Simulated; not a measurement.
All numbers below come from DFT PBE, scalar-relativistic, plane waves, PAW. Cutoff 420 eV, Γ-centred meshes of about 0.25 Å⁻¹ or finer for metals and 0.3 Å⁻¹ for insulators (2π included), Gaussian smearing. No spin polarisation.

All energies are static (0 K, no zero-point motion).

Two forms of BeZn2O3 were relaxed alike.

A.

```yaml
crystal:
  lattice:
    - [-1.51235, 4.60481, 2.21058]
    - [1.51235, -4.60481, 2.21058]
    - [1.51235, 4.60481, -2.21058]
  atoms:
    - { symbol: Be, position: [0.00768, 0.00768, 0.00000] }
    - { symbol: Zn, position: [0.66569, 0.00409, 0.66160] }
    - { symbol: Zn, position: [0.34248, 0.00409, 0.33840] }
    - { symbol: O, position: [0.06723, 0.21512, 0.85211] }
    - { symbol: O, position: [0.36301, 0.21512, 0.14789] }
    - { symbol: O, position: [0.80390, 0.30390, 0.50000] }
```

B.

```yaml
crystal:
  lattice:
    - [3.06794, 0.00000, 0.00000]
    - [-1.53397, 2.65692, 0.00000]
    - [0.00000, 0.00000, 7.71325]
  atoms:
    - { symbol: Be, position: [0.00000, 0.00000, 0.00846] }
    - { symbol: Zn, position: [0.66667, 0.33333, 0.68625] }
    - { symbol: Zn, position: [0.33333, 0.66667, 0.32275] }
    - { symbol: O, position: [0.66667, 0.33333, 0.94206] }
    - { symbol: O, position: [0.00000, 0.00000, 0.21459] }
    - { symbol: O, position: [0.33333, 0.66667, 0.57588] }
```

**Question.** Which form is favoured at zero pressure, and by what margin per atom?

**Answer.** A is lower, by 81 meV/atom. A has Be and Zn ordered on zinc blende sites, space group Imm2 (No. 44), 10.3 Å³/atom and a gap of 1.72 eV on its mesh; B has Be and Zn ordered on zinc blende sites, space group P3m1 (No. 156), 10.5 Å³/atom and a gap of 1.50 eV. Counting O atoms around Be and Zn (those within 1.25 times the shortest such distance or 1.15 times the sum of covalent radii; a plus sign parts nearer from farther groups), A has Be 4, Zn 4 and B has Be 1+3, Zn 4. Both come from trial cells of a structure search, whose lowest cell (Cmc2_1, 10.2 Å³/atom) lies 40 meV/atom below the lower of the two.

Kohn–Sham gaps at this level usually fall short of measured ones. With atoms moved at random, A came back. B had no clear such test and can be a saddle point. Some structure types and database cells were kept out of the candidates from the start, so a known form may be missing.

Cost: 3 of the runs behind this (PBE cell relaxation; inputs of 6 to 12 atoms) needed 55 s to 4 min of wall time each, on one thread of Arm Neoverse V2. Launch command: `dft run input.yaml --threads 1 --pin off --max-ram 2560MiB --backend cpu --events-out ev --progress --plain --runs-dir out`. The hosts were shared with other jobs. The program was a development build.
